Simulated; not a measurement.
Theory: DFT PBE, scalar-relativistic, plane waves, PAW. Settings: cutoff 420 eV, Γ-centred meshes spaced at most about 0.3 Å⁻¹, and about 0.25 Å⁻¹ or finer for metals (2π included), Gaussian smearing. Spin is collinear in cells that carry moments; the others ran without spin or lost their moments.

All energies are static (0 K, no zero-point motion).

Compare these two cells of Ta2Ge5Mo, each relaxed at this level.

A. (no moments)

```yaml
crystal:
  lattice:
    - [3.60614, 0.00000, 0.00000]
    - [0.00000, 3.60614, 0.00000]
    - [0.00000, 0.00000, 10.88500]
  atoms:
    - { symbol: Ta, position: [0.50000, 0.50000, 0.62534] }
    - { symbol: Ta, position: [0.50000, 0.50000, 0.37466] }
    - { symbol: Ge, position: [0.00000, 0.50000, 0.81836] }
    - { symbol: Ge, position: [0.50000, 0.00000, 0.81836] }
    - { symbol: Ge, position: [0.00000, 0.50000, 0.18164] }
    - { symbol: Ge, position: [0.50000, 0.00000, 0.18164] }
    - { symbol: Ge, position: [0.00000, 0.00000, 0.50000] }
    - { symbol: Mo, position: [0.50000, 0.50000, 0.00000] }
```

B. (parallel moments up to 0.8 μB)

```yaml
crystal:
  lattice:
    - [0.00000, 4.31074, 7.04438]
    - [2.44422, 0.00000, 7.04438]
    - [2.44422, 4.31074, 0.00000]
  atoms:
    - { symbol: Ta, position: [0.81970, 0.81970, 0.18030] }
    - { symbol: Ta, position: [0.18030, 0.18030, 0.81970] }
    - { symbol: Ge, position: [0.17181, 0.51457, 0.48543] }
    - { symbol: Ge, position: [0.48543, 0.82819, 0.17181] }
    - { symbol: Ge, position: [0.82819, 0.48543, 0.51457] }
    - { symbol: Ge, position: [0.51457, 0.17181, 0.82819] }
    - { symbol: Ge, position: [0.00000, 0.00000, 0.00000] }
    - { symbol: Mo, position: [0.50000, 0.50000, 0.50000] }
```

Question: Which would you expect to be lower, and how large is the difference?

Answer: B is lower, by 86 meV/atom. A has space group P4/mmm (No. 123), 17.7 Å³/atom and no gap on its mesh; B has space group Fmmm (No. 69), 18.6 Å³/atom and no gap. Counting Ge atoms around Mo and Ta (those within 1.25 times the shortest such distance or 1.15 times the sum of covalent radii, 1.27 where that leaves under three), A has Ta 8, Mo 8 and B has Ta 9, Mo 6. A holds Ge–Ge nets (shortest 2.55 Å); in B the shortest Ge–Ge distance is 2.80 Å, near bonding range too. Their magnetic states differ too, which can make part of the margin. The lower one is the more open, so pressure narrows the difference. Even the lower one lies +0.16 eV/atom against the reference forms of the elements (uncorrected), so neither is stable at this level. Both come from invented guesses.

Spin–orbit coupling, which can matter for Ta, is left out. Another magnetic order may lie lower. Cells relaxed within their symmetry can be saddle points.
